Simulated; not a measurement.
MgCl2 built on the CdCl2 prototype, relaxed with r2SCAN+rVV10, was run under altered settings. All numbers are computed, without spin polarisation but where a row says otherwise.

```xyz
3
Lattice="1.8119 1.0461 5.8382 -1.8119 1.0461 5.8382 0.0000 -2.0922 5.8382" Properties=species:S:1:pos:R:3 pbc="T T T"
Mg    0.0000    0.0000    0.0000
Cl    0.0000    0.0000    4.4707
Cl    0.0000    0.0000   13.0438
```

The base run's other keys:
```yaml
kpoints:
  mp_grid: { grid: [6, 6, 6] }
hamiltonian:
  xc: pbesol
scf:
  occupations: { method: fixed }
  n_extra_bands: 4
```

It takes 6 iterations with 1285 plane waves at 420 eV and 32 k points, and leaves a mean stress of +0.21 GPa. The gap over this mesh is 5.395 eV. It ran on 4 threads of Arm Neoverse N1, with other jobs on the host.

Outcomes, with energy and stress as changes against the base:
```csv
setting,outcome,ΔF (meV/atom),Δ mean stress (GPa),gap on the mesh (eV),iterations,wall time
basis.ecutwfc: 200,"converged, warned",+856,+0.52,5.325,7,0.59 s
scf.occupations: fermi_dirac 0.001,converged,0.0,0.00,5.395,6,0.98 s
scf.n_extra_bands: 1,converged,0.0,0.00,5.395,6,0.88 s
accuracy: low,converged,0.0,0.00,5.395,6,0.94 s
scf.mixing.ndim: 1,converged,0.0,0.00,5.395,16,1.4 s
scf.occupations: gaussian 0.5,converged,0.0,0.00,5.395,6,0.96 s
basis.xc_grid: 1,converged,0.0,0.00,5.395,6,0.92 s
scf.convergence.dr2_threshold: 1e-12,converged,0.0,0.00,5.395,9,1.1 s
basis.xc_grid: 3,converged,0.0,0.00,5.395,6,1 s
scf.mixing.ndim: 30,converged,0.0,0.00,5.395,6,0.95 s
scf.occupations: tetrahedron,"converged, warned",0.0,–,5.395,6,0.94 s
basis.ecutrho_ratio: 8,converged,0.0,0.00,5.395,6,1.1 s
basis.ecutwfc: 350,"converged, warned",+1.2,+0.01,5.395,6,0.77 s
scf.max_iter: 2,not converged,–,–,–,2,0.73 s
```
A dash marks a value that wasn't obtained or can't be compared. Stress is positive in compression. The base took 1.3 s.

- basis.ecutwfc: 200. 403 plane waves in place of 1285. The free energy moves by +856 meV an atom, the mean stress by +0.52 GPa and the gap on the mesh by -0.070 eV (to 5.325). The basis is too small: these are errors of the cutoff. Warned: cutoff below recommended.
- scf.occupations: tetrahedron. Energy, stress and gap stay within 1 meV an atom, 0.1 GPa and 0.005 eV of the base. Warned: band table not solved further, tetrahedron derivatives may miss energy slope.
- basis.ecutwfc: 350. 1019 plane waves in place of 1285. The free energy moves by +1.2 meV an atom, the mean stress by +0.01 GPa and the gap on the mesh by +0.001 eV (to 5.395). The basis is too small: these are errors of the cutoff. Warned: cutoff below recommended.
- scf.max_iter: 2. No converged result was reached. It stopped after 2 iterations; the base needs 6. Nothing that it printed is a property of the solid. Error: did not converge after 2 iterations: dr2 = 6.37e-4 (threshold 1.00e-7), under the density mixer `msr1`, which `scf.mixing.algorithm: auto` chose by the deck's other keys (type `scf.mixing.algorithm: msr1` to keep it) […]

Within 1 meV an atom, 0.1 GPa and 0.005 eV of the base stay: scf.occupations: fermi_dirac 0.001; scf.n_extra_bands: 1; accuracy: low; scf.mixing.ndim: 1; scf.occupations: gaussian 0.5; basis.xc_grid: 1; scf.convergence.dr2_threshold: 1e-12; basis.xc_grid: 3; scf.mixing.ndim: 30; scf.occupations: tetrahedron; basis.ecutrho_ratio: 8.
